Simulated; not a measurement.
**La5N2 polymorphs, one row open**

Computed with an electronic-structure code, DFT PBE, scalar-relativistic, plane waves, PAW. All cells share a 420 eV cutoff and Γ-centred k meshes spaced at most about 0.3 Å⁻¹ (about 0.25 or finer for metals, 2π included). No spin polarisation.

All energies are static (0 K, no zero-point motion). Rows are sorted by volume; energies count from the lowest form computed. Coordination counts La atoms around N (those within 1.25 times the shortest such distance or 1.15 times the sum of covalent radii, 1.27 where that leaves under three; a plus sign parts nearer from farther groups).

| row | form | source | atoms | coordination | V (Å³/atom) | gap on mesh (eV) | ΔE (meV/atom) |
| --- | --- | --- | --- | --- | --- | --- | --- |
| 1 | I4/mmm | invented | 7 | N 6 | 26.6 | 0 | 14 |
| 2 | C2/m | invented | 7 | N 6 | 27.2 | 0 | ? |
| 3 | P-3m1 | invented | 7 | N 3+3 | 27.4 | 0 | 0 |
| 4 | R-3m | invented | 7 | N 6 | 27.9 | 0 | 25 |
| 5 | I4/m | invented | 7 | N 4 | 34.6 | 0 | 159 |

The cell of row 2:

```yaml
crystal:
  lattice:
    - [5.95883, -2.65847, 0.00000]
    - [5.95883, 2.65847, 0.00000]
    - [-5.45192, 0.00000, 6.01291]
  atoms:
    - { symbol: La, position: [0.61762, 0.61762, 0.83054] }
    - { symbol: La, position: [0.38238, 0.38238, 0.16946] }
    - { symbol: La, position: [0.17015, 0.17015, 0.57487] }
    - { symbol: La, position: [0.82985, 0.82985, 0.42513] }
    - { symbol: La, position: [0.00000, 0.00000, 0.00000] }
    - { symbol: N, position: [0.10364, 0.10364, 0.80410] }
    - { symbol: N, position: [0.89636, 0.89636, 0.19590] }
```

Question: Estimate the missing energy, and say where the row ranks.

Answer: 28 meV/atom, which puts it level, within the accuracy, with row 4 and below row 5. Counting La atoms around N, row 2 has N 6 and the lowest form (row 3) has N 3+3.

An observed structure of this formula, if there is one, may be missing.

The k mesh leaves some 4 meV/atom of noise in the energy of each metallic cell. In P-3m1, I4/mmm, R-3m, C2/m, I4/m an odd number of electrons in the primitive cell allows no gap without spin; a larger cell or a magnetic state could open one. Cells relaxed within their symmetry can be saddle points. Some structure types and database cells were kept out of the candidates from the start, so a known form may be missing.
